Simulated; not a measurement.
Mo started on a Be site in zincblende BeSe, 64 atoms, charge 0

The calculation used DFT, PBEsol, PAW, plane waves.

Command:

```sh
dft run in.yaml --threads 8 --pin off --max-ram 118750MiB --runs-dir r --events-out ev --progress --plain --backend cuda --devices 0, --max-vram 170GiB
```

The input less its lattice and atoms:

```yaml
crystal:
  symmetry: { detect: false }
kpoints:
  mp_grid: { grid: [1, 1, 1], shift: [0.25, 0.25, 0.25] }
hamiltonian:
  xc: pbesol
scf:
  occupations: { method: fermi_dirac, width: 0.01 }
relax:
  f_tol: 0.03
  max_steps: 80
  escape_saddle: false
  adjacent_minimum: "off"
output:
  forces: true
  eigenvalues: true
  populations: true
```

Start:

```xyz
64
Lattice="10.2576 0.0000 0.0000 0.0000 10.2576 0.0000 0.0000 0.0000 10.2576" Properties=species:S:1:pos:R:3 pbc="T T T"
Be   10.2526   10.2153    0.0237
Be    0.0157    0.0035    5.1666
Be   10.2556    5.1179    0.0315
Be   10.2424    5.1347    5.0998
Be    5.1410   10.2536   10.2460
Be    5.1142    0.0171    5.1257
Be    5.1835    5.1203    0.0037
Be    2.5680    2.5658   10.2507
Be    2.5615    2.5421    5.1103
Be    2.5501    7.6673    0.0056
Be    2.5318    7.6745    5.1246
Be    7.7362    2.5493   10.2166
Be    7.6921    2.5528    5.0950
Be    7.6976    7.7066    0.0120
Be    7.7265    7.6750    5.1472
Be    2.5459   10.2268    2.5584
Be    2.5536    0.0058    7.7232
Be    2.5643    5.1651    2.5797
Be    2.5832    5.1019    7.6516
Be    7.6844    0.0274    2.5272
Be    7.7243    0.0280    7.6801
Be    7.7006    5.1094    2.5415
Be    7.6979    5.1236    7.7097
Be   10.2299    2.5501    2.5366
Be    0.0013    2.5901    7.6705
Be   10.2407    7.6983    2.5799
Be   10.2483    7.7402    7.6773
Be    5.1328    2.5629    2.5763
Be    5.0948    2.5267    7.7079
Be    5.1212    7.6901    2.5619
Be    5.1405    7.6922    7.6422
Mo    5.1533    5.1187    5.1447
Se    1.2744    1.2654    1.2604
Se    1.2815    1.3050    6.3910
Se    1.3210    6.4179    1.2768
Se    1.2953    6.4061    6.4045
Se    6.4056    1.2593    1.3039
Se    6.4206    1.2973    6.3353
Se    6.3975    6.4120    1.2828
Se    6.4062    6.4359    6.4195
Se    3.8690    3.8775    1.2600
Se    3.8807    3.8382    6.4276
Se    3.8601    8.9813    1.2713
Se    3.8385    8.9667    6.4179
Se    8.9731    3.8324    1.2806
Se    8.9912    3.8671    6.3997
Se    8.9543    8.9787    1.2627
Se    8.9713    8.9891    6.4252
Se    3.8256    1.2747    3.8573
Se    3.8137    1.2856    8.9811
Se    3.8632    6.4147    3.8330
Se    3.8490    6.4038    8.9603
Se    8.9501    1.3115    3.8346
Se    9.0008    1.2635    8.9519
Se    8.9858    6.4095    3.8307
Se    9.0143    6.4360    8.9502
Se    1.2813    3.8513    3.8608
Se    1.2816    3.8496    9.0019
Se    1.2847    8.9883    3.8221
Se    1.2622    8.9931    8.9734
Se    6.4027    3.8470    3.8670
Se    6.4292    3.8471    8.9662
Se    6.4134    8.9601    3.8893
Se    6.4420    9.0043    9.0065
```

Steps:

```csv
step,energy less the first (eV),largest force component (eV/Å)
start,0.000,2.759
1,-1.707,0.187
2,-1.758,0.065
3,-1.760,0.075
4,-1.762,0.011
```

A structure on the way, about -1.71 eV from the start:

```xyz
64
Lattice="10.2576 0.0000 0.0000 0.0000 10.2576 0.0000 0.0000 0.0000 10.2576" Properties=species:S:1:pos:R:3 pbc="T T T"
Be    0.0027   10.2398    0.0057
Be    0.0122    0.0062    5.1487
Be    0.0088    5.1269   10.2565
Be   10.2544    5.1211    5.1113
Be    5.1424   10.2430   10.2535
Be    5.1295    0.0077    5.1207
Be    5.1486    5.1186    0.0052
Be    2.5625    2.5578   10.2504
Be    2.5162    2.5061    5.0986
Be    2.5592    7.6702   10.2526
Be    2.5151    7.7254    5.1425
Be    7.7175    2.5583   10.2328
Be    7.7283    2.4984    5.1213
Be    7.6962    7.7189    0.0012
Be    7.7428    7.7399    5.1168
Be    2.5481   10.2420    2.5582
Be    2.5599   10.2546    7.7183
Be    2.5202    5.1397    2.5129
Be    2.5303    5.1372    7.7141
Be    7.6869    0.0141    2.5373
Be    7.7181    0.0119    7.6912
Be    7.7346    5.1350    2.5044
Be    7.7384    5.1138    7.7485
Be   10.2507    2.5552    2.5470
Be   10.2521    2.5777    7.6777
Be   10.2444    7.7017    2.5754
Be    0.0001    7.7094    7.6994
Be    5.1246    2.5168    2.5186
Be    5.1234    2.5118    7.7351
Be    5.1343    7.7254    2.5171
Be    5.1206    7.7410    7.7088
Mo    5.1389    5.1400    5.1408
Se    1.2796    1.2770    1.2776
Se    1.2735    1.2763    6.4226
Se    1.2692    6.4362    1.2662
Se    1.2795    6.4168    6.4018
Se    6.4263    1.2667    1.2652
Se    6.4149    1.2764    6.4035
Se    6.4169    6.4163    1.2657
Se    6.5308    6.5376    6.5315
Se    3.8535    3.8428    1.2737
Se    3.7398    3.7371    6.5128
Se    3.8351    8.9886    1.2629
Se    3.8458    8.9944    6.4183
Se    8.9996    3.8390    1.2604
Se    8.9757    3.8536    6.4036
Se    8.9762    8.9826    1.2789
Se    9.0022    8.9906    6.4258
Se    3.8399    1.2746    3.8403
Se    3.8394    1.2657    8.9945
Se    3.7402    6.5096    3.7321
Se    3.8602    6.4120    8.9711
Se    8.9932    1.2693    3.8263
Se    8.9860    1.2845    8.9643
Se    8.9856    6.4129    3.8440
Se    8.9967    6.4339    8.9931
Se    1.2871    3.8511    3.8354
Se    1.2724    3.8324    8.9888
Se    1.2666    8.9958    3.8347
Se    1.2814    8.9765    8.9820
Se    6.5131    3.7403    3.7449
Se    6.4245    3.8431    8.9821
Se    6.4145    8.9792    3.8405
Se    6.4292    9.0023    8.9811
```

End:

```xyz
64
Lattice="10.2576 0.0000 0.0000 0.0000 10.2576 0.0000 0.0000 0.0000 10.2576" Properties=species:S:1:pos:R:3 pbc="T T T"
Be    0.0012   10.2565   10.2524
Be    0.0019   10.2565    5.1281
Be    0.0018    5.1321   10.2525
Be    0.0005    5.1266    5.1224
Be    5.1345   10.2561   10.2528
Be    5.1292   10.2560    5.1222
Be    5.1287    5.1269   10.2515
Be    2.5646    2.5627   10.2576
Be    2.5199    2.5183    5.1218
Be    2.5656    7.6916   10.2456
Be    2.5261    7.7275    5.1250
Be    7.6937    2.5635   10.2454
Be    7.7298    2.5238    5.1248
Be    7.6938    7.6916    0.0009
Be    7.7387    7.7369    5.1242
Be    2.5650    0.0050    2.5579
Be    2.5659   10.2509    7.6875
Be    2.5205    5.1277    2.5138
Be    2.5261    5.1301    7.7229
Be    7.6937   10.2508    2.5590
Be    7.6937    0.0058    7.6875
Be    7.7296    5.1300    2.5189
Be    7.7387    5.1299    7.7326
Be    0.0065    2.5627    2.5585
Be   10.2521    2.5640    7.6866
Be   10.2523    7.6921    2.5597
Be    0.0072    7.6919    7.6872
Be    5.1286    2.5185    2.5134
Be    5.1311    2.5241    7.7228
Be    5.1312    7.7278    2.5202
Be    5.1307    7.7372    7.7316
Mo    5.1403    5.1361    5.1331
Se    1.2863    1.2844    1.2799
Se    1.2665    1.2641    6.4181
Se    1.2662    6.4229    1.2599
Se    1.2860    6.4106    6.4056
Se    6.4243    1.2642    1.2596
Se    6.4121    1.2845    6.4060
Se    6.4121    6.4103    1.2801
Se    6.5344    6.5321    6.5273
Se    3.8513    3.8494    1.2800
Se    3.7399    3.7377    6.5067
Se    3.8445    8.9972    1.2604
Se    3.8523    8.9772    6.4074
Se    8.9993    3.8427    1.2602
Se    8.9778    3.8507    6.4077
Se    8.9792    8.9768    1.2799
Se    8.9994    8.9970    6.4175
Se    3.8517    1.2846    3.8450
Se    3.8450    1.2646    8.9933
Se    3.7408    6.5107    3.7346
Se    3.8526    6.4123    8.9719
Se    9.0000    1.2642    3.8386
Se    8.9792    1.2843    8.9725
Se    8.9785    6.4120    3.8463
Se    8.9995    6.4220    8.9936
Se    1.2862    3.8495    3.8447
Se    1.2671    3.8425    8.9925
Se    1.2674    8.9972    3.8381
Se    1.2862    8.9772    8.9725
Se    6.5142    3.7376    3.7329
Se    6.4141    3.8506    8.9720
Se    6.4145    8.9766    3.8458
Se    6.4241    8.9970    8.9925
```

The calculation finished and met its thresholds.

Time: 4.7 s of wall time on one NVIDIA GB200 with 8 processor threads, on a host shared with other runs; peak host memory 1.9 GiB.

How much energy did the relaxation gain, and which atom moved most?

1.76 eV in 4 steps, from a start with small random displacements; atom 61 (Se) moved 0.21 Å, the median atom 0.04 Å (drift of the whole cell removed).

The one k point has no symmetry partners, which can distort the end along one axis.
